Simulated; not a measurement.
A relaxation of cell and atoms of GaSb (honeycomb monolayer) with a PAW code, at the level r2SCAN. The starting cell comes from a relaxation with PBE.

```yaml
crystal:
  lattice:
    - [4.3739159797, 0.0, 0.0]
    - [-2.1869579899, 3.7879223525, 0.0]
    - [0.0, 0.0, 24.6]
  atoms:
    - { symbol: Ga, position: [0.3333333333, 0.6666666667, 0.3191226632] }
    - { symbol: Sb, position: [0.6666666667, 0.3333333333, 0.3475440034] }
  periodic: [true, true, false]
kpoints:
  mp_grid: { grid: [6, 6, 1] }
hamiltonian:
  xc: r2scan
scf:
  occupations: { method: fermi_dirac, width: 0.02 }
relax:
  f_tol: 0.005
  cell: {}
```

The trajectory has 5 recorded frames, each with positions in Å and forces in eV/Å. The last, and any step after a large change of cell, is solved on a basis re-selected at its cell; pressure is positive in compression.

Step 1: energy 0.0 meV/atom from step 1, largest force component 0.205 eV/Å
```xyz
2
Lattice="4.3739 0.0000 0.0000 -2.1870 3.7879 0.0000 0.0000 0.0000 24.6000" Properties=species:S:1:pos:R:3:forces:R:3 pbc="T T F"
Ga    0.0000    2.5253    7.8504    0.0000    0.0000    0.2049
Sb    2.1870    1.2626    8.5496    0.0000    0.0000   -0.2050
```

**Question.** Estimate where the relaxation ends.

**Answer.**
Step 2: energy -6.0 meV/atom from step 1, largest force component 0.087 eV/Å
```xyz
2
Lattice="4.3464 0.0000 0.0000 -2.1732 3.7641 0.0000 0.0000 0.0000 24.6000" Properties=species:S:1:pos:R:3:forces:R:3 pbc="T T F"
Ga    0.0000    2.5094    7.9013    0.0000    0.0000   -0.0871
Sb    2.1732    1.2547    8.4987    0.0000    0.0000    0.0871
```

Step 3: energy -7.4 meV/atom from step 1, largest force component 0.020 eV/Å
```xyz
2
Lattice="4.3326 0.0000 0.0000 -2.1663 3.7521 0.0000 0.0000 0.0000 24.6000" Properties=species:S:1:pos:R:3:forces:R:3 pbc="T T F"
Ga    0.0000    2.5014    7.8833    0.0000    0.0000   -0.0198
Sb    2.1663    1.2507    8.5167    0.0000    0.0000    0.0198
```

Step 4: energy -7.5 meV/atom from step 1, largest force component 0.002 eV/Å
```xyz
2
Lattice="4.3261 0.0000 0.0000 -2.1630 3.7465 0.0000 0.0000 0.0000 24.6000" Properties=species:S:1:pos:R:3:forces:R:3 pbc="T T F"
Ga    0.0000    2.4977    7.8773    0.0000    0.0000    0.0016
Sb    2.1630    1.2488    8.5227    0.0000    0.0000   -0.0016
```

Step 5: energy -7.4 meV/atom from step 1, largest force component 0.002 eV/Å
```xyz
2
Lattice="4.3261 0.0000 0.0000 -2.1630 3.7465 0.0000 0.0000 0.0000 24.6000" Properties=species:S:1:pos:R:3:forces:R:3 pbc="T T F"
Ga    0.0000    2.4977    7.8773    0.0000    0.0000    0.0016
Sb    2.1630    1.2488    8.5227    0.0000    0.0000   -0.0016
```

In 4 steps the area changed by -2.2 %; between the first SCF and the last, each on a basis chosen for its cell, the energy fell by 7.4 meV an atom. Final cell: the sheet's in-plane cell has a = 4.326 Å, b = 4.326 Å (γ = 120.0°), and its outermost atoms lie 0.65 Å apart along the normal. Ga has 3 Sb at 2.58 Å; Sb has 3 Ga at 2.58 Å.

Wall time 6.4 s on 1 × NVIDIA H100 80GB HBM3 with 2 threads of AMD EPYC 7R13 Processor (Zen 3), with other jobs on the host, load about 3.9 per core; peak host memory 1.4 GiB.

The cell comes from a prototype generator: it can be a known phase or a hypothetical one. Spin polarisation is off.
